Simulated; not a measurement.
Level of theory: DFT PBE, scalar-relativistic, plane waves, PAW. All cells share a 420 eV cutoff and Γ-centred k meshes spaced at most about 0.3 Å⁻¹ (about 0.25 or finer for metals, 2π included). No spin polarisation.

All energies are static (0 K, no zero-point motion).

Compare these two cells of Si3As, each relaxed at this level.

A.

Space group Pmmn:1 (No. 59). a = 3.592 Å, b = 6.146 Å, c = 6.220 Å, α = 90.00°, β = 90.00°, γ = 90.00°
```json
{"atom": "Si", "site": "4e", "symmetry": "m..", "x": "0.5000", "y": "0.2439", "z": "0.7355"}
{"atom": "Si", "site": "2a", "symmetry": "mm2", "x": "0.0000", "y": "0.0000", "z": "0.5821"}
{"atom": "As", "site": "2b", "symmetry": "mm2", "x": "0.5000", "y": "0.0000", "z": "0.0820"}
```

B.

Space group I4/mmm (No. 139). a = 4.023 Å, b = 4.023 Å, c = 7.989 Å, α = 90.00°, β = 90.00°, γ = 90.00°
```
atom  site  symmetry       x       y       z
  Si    4d      -4m2  0.0000  0.5000  0.2500
  Si    2b     4/mmm  0.5000  0.5000  0.0000
  As    2a     4/mmm  0.0000  0.0000  0.0000
```

Question: Which is lower in energy, and by how much?

Answer: A is lower, by 0.31 eV/atom. A has space group Pmmn (No. 59), 17.2 Å³/atom and no gap on its mesh; B has the TiAl3 (D0_22) type, space group I4/mmm (No. 139), 16.2 Å³/atom and no gap. Counting Si atoms around As (those within 1.25 times the shortest such distance or 1.15 times the sum of covalent radii; the shortest distance is added where it is long for a bond), A has As 6 and B has As 12 from 2.8 Å. A holds Si–Si nets (shortest 2.53 Å); in B the shortest Si–Si distance is 2.83 Å, near bonding range too. The lower one is the more open, so pressure narrows the difference. Even the lower one lies +0.29 eV/atom against the reference forms of the elements (uncorrected), so neither is stable at this level. Origin: A, invented, then shaken at random and relaxed again; B, invented. The lowest form computed isn't among them: it has space group Im-3m (No. 229), 17.1 Å³/atom and lies 19 meV/atom below the best shown.

In I4/mmm an odd number of electrons in the primitive cell allows no gap without spin; a larger cell or a magnetic state could open one. Cells relaxed within their symmetry can be saddle points. Some types were kept out of the candidates beforehand, so the set may lack a known form.
